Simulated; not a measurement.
Structure: an ordered 4-atom cell of Rb2ICl on the rocksalt lattice (R-3m), at its r2SCAN minimum. Space group R-3m (No. 166), trigonal; conventional cell a = 4.929 Å, c = 24.405 Å, 42.79 Å³ an atom. Cl is surrounded by 6 Rb at 3.37 Å; I is surrounded by 6 Rb at 3.64 Å; Rb is surrounded by 3 Cl at 3.37 Å and 3 I at 3.64 Å.

```
Cl I Rb
1.0
     2.46441    1.42283    8.13513
    -2.46441    1.42283    8.13513
     0.00000   -2.84566    8.13513
Cl I Rb
1 1 2
Direct
  0.00000 0.00000 0.00000
  0.50000 0.50000 0.50000
  0.25967 0.25967 0.25967
  0.74033 0.74033 0.74033
```

The questions ask for values computed with a PAW code on this geometry. All values are calculated for a non-magnetic cell, which may be hypothetical.

Given (6×6×6 mesh): The r2SCAN gap is direct at Γ: 4.34 eV.

(1) How does the gap change from r2SCAN to PBE (6×6×6)?

(2) Estimate the gap with HSE06 on 4×4×4.

(3) Estimate the gap with PBE0 on 4×4×4.

(4) Going by these computed values, what does each step up buy?

## Answers

(1) PBE gives a direct gap of 3.79 eV at Γ. The gap differs by -0.55 eV from r2SCAN's.

(2) HSE06 gives a direct gap of 4.79 eV at Γ. The gap differs by +0.45 eV from r2SCAN's.

(3) With PBE0 the gap is 5.50 eV and direct, at Γ. The gap differs by +1.16 eV from r2SCAN's.

(4) r2SCAN covers 55 % of the step from PBE to HSE06, while HSE06 needs about 21 times r2SCAN's cost (on a coarser mesh). Among these functionals the gap stays direct.

Cost: 7 timed runs behind this (inputs of 4 atoms) took 28 s to 15 min of wall time each (median 80 s), on 2 threads (processor not recorded). For example: PBE band structure, 28 s; r2SCAN single point, 40 s; PBE relaxation, 60 s; r2SCAN relaxation, 1.8 min; PBE0 single point, 7.4 min; HSE06 single point, 15 min. Each time covers all that its run computed. The program was a development build.
